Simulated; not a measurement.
A trial cell of HfS₅, before relaxation:

Space group I4/m (No. 87). a = 7.395 Å, b = 7.395 Å, c = 4.951 Å, α = 90.00°, β = 90.00°, γ = 90.00°
```csv
atom,site,symmetry,x,y,z
Hf,2a,4/m..,0.0000,0.0000,0.0000
S,8h,m..,0.8995,0.2944,0.0000
S,2b,4/m..,0.0000,0.0000,0.5000
```

All numbers below come from DFT PBE, scalar-relativistic, plane waves, PAW. Cutoff 420 eV, Gaussian smearing, Γ-centred meshes. Cell and atoms relax first on a coarse mesh and then on a finer one. In between, the cell is made exact in the group found at 0.06 Å. In metals the finer mesh still leaves noise of several meV/atom or more. The steps can't lower the symmetry of their start. No spin polarisation.

A guess keeps its type if space group and coordination stay and the shape of the cell changes little (axis ratios within about 15 %, angles within 6°); the volume may change.

Question: Will the relaxed cell still be of the starting type?

Answer: It doesn't keep its type. The symmetry stays I4/m (No. 87). The volume per atom shrinks by 10.3 %, from 22.6 to 20.2 Å³. The shortest distance goes from 2.30 Å (Hf–S) to 2.16 Å (S–S). The ratio c/a of the conventional cell changes by a factor of 1.45. Counting neighbours within 15 % of an atom's shortest distance, the start has Hf 6, S 1/2 and the end Hf 4, S 2/4. In detail, at the end around Hf lie 4 S at 2.43 Å and 2 S at 3.06 Å; around S on a site of symmetry m lie 1 S at 2.16 Å, 1 Hf at 2.43 Å and 1 S at 2.58 Å; S on a site of symmetry 4/m is surrounded by 4 S at 2.58 Å and 2 Hf at 3.06 Å.

```cif
data_structure
_symmetry_space_group_name_H-M 'P 1'
_symmetry_Int_Tables_number 1
_cell_length_a 5.4051
_cell_length_b 5.4051
_cell_length_c 5.4051
_cell_angle_alpha 108.671
_cell_angle_beta 108.671
_cell_angle_gamma 111.083
_cell_volume 121.48
loop_
_atom_site_label
_atom_site_type_symbol
_atom_site_fract_x
_atom_site_fract_y
_atom_site_fract_z
_atom_site_occupancy
Hf1 Hf 0.00000 0.00000 0.00000 1
S1 S 0.63035 0.88878 0.51913 1
S2 S 0.50000 0.50000 0.00000 1
S3 S 0.36965 0.11122 0.48087 1
S4 S 0.88878 0.36965 0.25843 1
S5 S 0.11122 0.63035 0.74157 1
```

The last run used an 8×8×8 mesh for its 6-atom cell and Gaussian smearing of 0.10 eV. These runs have no spin–orbit coupling, which can matter for Hf. A structure relaxed within its symmetry needn't be a true minimum.

In counts of neighbours, a slash parts the counts of unlike sites.

Wall-clock times with 6 atoms in the input, where recorded: PBE single point, 7.7 s; PBE cell relaxation (2 runs), 1.8 to 2.9 min each. They ran on one thread of Intel Xeon at 2.5 GHz (Skylake/Cascade Lake). Launch command: `dft run input.yaml --threads 1 --pin off --max-ram 2560MiB --backend cpu --events-out ev --progress --plain --runs-dir out`. The times give a sense of scale, and aren't a controlled comparison. The hosts were shared with other jobs. The program was a development build.
